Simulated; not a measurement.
## ThOsGe (BaPtSb-type structure)

Computed with an electronic-structure code (plane waves, PAW, 420 eV cutoff): PBE, scalar-relativistic, no spin polarisation, Γ-centred 7×7×7 mesh, 0.05 eV Gaussian smearing; PAW files: the program's generated set soft_2.

```yaml
crystal:
  lattice:
    - [8.76219, 0.00000, 0.00000]
    - [-2.19055, 3.79414, 0.00000]
    - [0.00000, 0.00000, 3.87549]
  atoms:
    - { symbol: Th, position: [0.00000, 0.00000, 0.00000] }
    - { symbol: Os, position: [0.33333, 0.33333, 0.50000] }
    - { symbol: Ge, position: [0.16667, 0.66667, 0.50000] }
    - { symbol: Th, position: [0.50000, 0.00000, 0.00000] }
    - { symbol: Os, position: [0.83333, 0.33333, 0.50000] }
    - { symbol: Ge, position: [0.66667, 0.66667, 0.50000] }
```

The start was a prototype's sites filled with these elements, not a measured cell.

The cell above (space group P-6m2 at a tolerance of 0.05 Å) comes from a relaxation within its symmetry on a finer mesh. All atoms were then moved at random (spread 0.05 Å) and the cell was relaxed without symmetry at fixed volume.

A non-hydrostatic stress of up to 1.2 GPa remains in this cell.

Is the structure a local minimum under this test?

It doesn't stay. The energy falls by 28.4 meV/atom and the symmetry goes from P-6m2 to Amm2 (No. 38, tolerance 0.05 Å). It stays metallic. At this fixed volume the new structure stands at 3.4 GPa, so it isn't at equilibrium, and relaxing the volume would lower it further.

The relaxed cell:

```xyz
6
Lattice="8.9592 0.5877 -0.0009 -1.9853 3.4401 0.0000 -0.0004 -0.0002 4.0278" Properties=species:S:1:pos:R:3 pbc="T T T"
Th   -0.2054   -0.1130   -0.0181
Os    2.4805    1.4373    2.0026
Ge    0.1555    2.3876    1.9964
Th    4.2763    0.1817   -0.0120
Os    6.9601    1.7317    1.9938
Ge    4.6345    2.6812    1.9997
```

Conventional cell at that tolerance: a = 4.03 Å, b = 3.97 Å, c = 8.05 Å, α = 90.00°, β = 90.00°, γ = 90.00°.

Spin–orbit coupling, which matters for such heavy elements, is left out. The k-mesh is coarse, so small energy differences aren't converged.

Wall-clock times with 6 atoms in the input, where recorded: PBE single point, 48 s; PBE fixed-volume relaxation, 22 min. They ran on 2 threads of Arm Neoverse N1. Launch command: `dft run input.yaml --threads 2 --pin off --max-ram 3072MiB --backend cpu --events-out ev --progress --plain --runs-dir out`. Each time covers all that its run computed. The hosts were shared with other jobs. The program was a development build.
